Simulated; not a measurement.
**Notes on Rb2TeBr6**

```yaml
crystal:
  lattice:
    - [0.00000, 5.29229, 5.29229]
    - [5.29229, 0.00000, 5.29229]
    - [5.29229, 5.29229, 0.00000]
  atoms:
    - { symbol: Te, position: [0.00000, 0.00000, 0.00000] }
    - { symbol: Rb, position: [0.25000, 0.25000, 0.25000] }
    - { symbol: Rb, position: [0.75000, 0.75000, 0.75000] }
    - { symbol: Br, position: [0.75500, 0.24500, 0.24500] }
    - { symbol: Br, position: [0.24500, 0.75500, 0.24500] }
    - { symbol: Br, position: [0.24500, 0.75500, 0.75500] }
    - { symbol: Br, position: [0.75500, 0.24500, 0.75500] }
    - { symbol: Br, position: [0.24500, 0.24500, 0.75500] }
    - { symbol: Br, position: [0.75500, 0.75500, 0.24500] }
```

Method: PBEsol, no spin polarisation; PAW, plane waves to 420 eV, 4×4×4 Γ-centred mesh, fermi-dirac occupations (width 0.043 eV), atoms fixed.

(1) What is the formation energy?

(2) Metal or insulator? Give the gap.

(3) How is the charge shared?

(4) Is the cell too large or too small?

Origin: a known structure type with other elements, at an estimated volume, so it need not be a known compound. Caveats: no spin-orbit coupling, which can shift this gap by tenths of an eV.

## Answers

(1) -1.01 eV an atom against the elements' usual phases (free molecules for gases, crystals otherwise, with no correction for O₂ or N₂), so it is bound against them; other compounds may still compete. Relaxing would lower it.

(2) The gap is 1.98 eV, indirect (the least direct gap found is 2.30 eV).

(3) Bader charges in e: Rb +0.86, Te +1.43, Br -0.52. In the mean Te gives up most and Br takes most.

(4) The pressure is 3.1 GPa (compression positive), so with the atoms held at these fractions the cell would first expand; the forces are large, so a full relaxation may end otherwise.

Time and hardware: the run behind this (9 atoms in its input) took 68 s of wall time on one thread (processor not recorded). The program was a development build.
